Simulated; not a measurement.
Cl started on an O site in monoclinic HfO2, 96 atoms, charge +1 (first site at 0.276, 0.629, 0.510 in fractions of the cell)

All numbers come from an electronic-structure code (PAW, plane waves, no spin–orbit coupling) at the single k point (¼, ¼, ¼) without its symmetry partners. The atoms were relaxed with PBEsol in a fixed cell; other functionals are single points on those atoms unless said otherwise. The valence top and gap of the host come from its small cell on a dense mesh, with the band extrema sought between the mesh points, lined up by the mean potential, PBEsol gap 3.97 eV, HSE06 gap 5.67 eV. The charge correction uses an assumed dielectric constant of 18.

Relaxed structure:

```
Hf O Cl
1.0
    10.19203    0.00000   -0.02812
     0.00000   10.35305    0.00000
    -1.73065    0.00000   10.39827
Hf O Cl
32 63 1
Direct
  0.13591 0.02002 0.10461
  0.13763 0.02228 0.60315
  0.13925 0.51855 0.10184
  0.12703 0.51710 0.60924
  0.63908 0.01991 0.10350
  0.64070 0.02300 0.60452
  0.63743 0.52013 0.10398
  0.63738 0.52113 0.60244
  0.36294 0.26579 0.13970
  0.36116 0.27204 0.64359
  0.36146 0.76950 0.14705
  0.37293 0.79220 0.66860
  0.86106 0.27117 0.14447
  0.85792 0.26968 0.64619
  0.85654 0.77117 0.14325
  0.86004 0.77200 0.64654
  0.36974 0.46028 0.38034
  0.36062 0.48060 0.89443
  0.36040 0.97814 0.39648
  0.35883 0.98422 0.90291
  0.86026 0.47898 0.39403
  0.86107 0.47740 0.89524
  0.86010 0.97825 0.39687
  0.86123 0.97942 0.89596
  0.13740 0.22738 0.35280
  0.13642 0.22861 0.85161
  0.12841 0.73403 0.34262
  0.13742 0.72872 0.85686
  0.64417 0.22368 0.35286
  0.63658 0.22927 0.85365
  0.63769 0.72811 0.35403
  0.64380 0.72581 0.85662
  0.03461 0.16816 0.17009
  0.03405 0.17033 0.66842
  0.03256 0.66886 0.16622
  0.03422 0.66920 0.67222
  0.53963 0.16828 0.16691
  0.53600 0.16957 0.66985
  0.53649 0.67008 0.16898
  0.53700 0.67044 0.67469
  0.46258 0.41939 0.08045
  0.46754 0.41293 0.57107
  0.46215 0.92154 0.08492
  0.46457 0.92625 0.58368
  0.96424 0.41766 0.07886
  0.95944 0.41939 0.58102
  0.96237 0.91885 0.08049
  0.96423 0.91825 0.57994
  0.46759 0.31727 0.32399
  0.46385 0.33435 0.82679
  0.46106 0.82598 0.33410
  0.47165 0.83726 0.84206
  0.96473 0.33240 0.32943
  0.96317 0.33114 0.82821
  0.95984 0.83160 0.32693
  0.96295 0.83101 0.83076
  0.03455 0.08059 0.41974
  0.03555 0.08070 0.91992
  0.03909 0.58219 0.42321
  0.03594 0.57933 0.91962
  0.53794 0.07758 0.41862
  0.53374 0.08349 0.92144
  0.53985 0.57247 0.41297
  0.53565 0.58185 0.92107
  0.22585 0.37123 0.23357
  0.22229 0.37917 0.73745
  0.22189 0.87726 0.24095
  0.22422 0.88486 0.74825
  0.72384 0.37807 0.23947
  0.72208 0.37993 0.73894
  0.72112 0.87797 0.24050
  0.72297 0.87994 0.74078
  0.27376 0.12803 0.00881
  0.27576 0.13031 0.50860
  0.27621 0.62899 0.00976
  0.77597 0.12904 0.00872
  0.77797 0.12750 0.50955
  0.77656 0.62777 0.00947
  0.77571 0.62889 0.50992
  0.27618 0.11731 0.25853
  0.27633 0.12312 0.75946
  0.27346 0.61386 0.25578
  0.27451 0.62368 0.76193
  0.77893 0.11864 0.25904
  0.77617 0.12188 0.75961
  0.77681 0.62036 0.25919
  0.77807 0.62052 0.76017
  0.22528 0.37295 0.48495
  0.22382 0.37004 0.98633
  0.22188 0.87368 0.49330
  0.22268 0.86993 0.99386
  0.72457 0.36860 0.48843
  0.72271 0.37104 0.98946
  0.72279 0.87015 0.49096
  0.72374 0.87018 0.99054
  0.30362 0.63356 0.50955
```

Chemical potentials μ are those of reference phases of the elements at zero temperature by the same functional (the usual solids, diamond for C, grey Sn, and the molecules H2, N2, O2, F2, Cl2, Br2 and S8).

```tsv
functional	E(defect) − E(host) − Σ nμ + q·E_VBM (eV)	monopole (eV)	alignment (eV)	formation energy at E_F = VBM (eV)	moment (μB)	wall time, shared host
PBEsol	2.33	0.11	0.05	2.49	0 (no spin)	6.6 s on NVIDIA GB200 (relaxation)
HSE06	1.73	0.11	0.05	1.89	0 (no spin)	51 s on NVIDIA GB200
```

HSE06 one-electron levels near the gap (the ten most localised at most), from the host's valence top, not corrected for the charge's images:

| level (eV) | spin | filling | atoms sharing it | element of the atom with most weight |
| --- | --- | --- | --- | --- |
| -0.29 | both | 2.00 | 51.7 | spread |
| -0.25 | both | 2.00 | 35.5 | spread |
| -0.10 | both | 2.00 | 35.6 | spread |
| -0.06 | both | 2.00 | 38.2 | spread |
| 5.88 | both | 0.00 | 40.1 | spread |

All elements are taken at their own reference at once; growth conditions shift these energies, within the limits that competing phases set.

One k point and a cell of this size can leave errors of several tenths of an eV in such numbers.
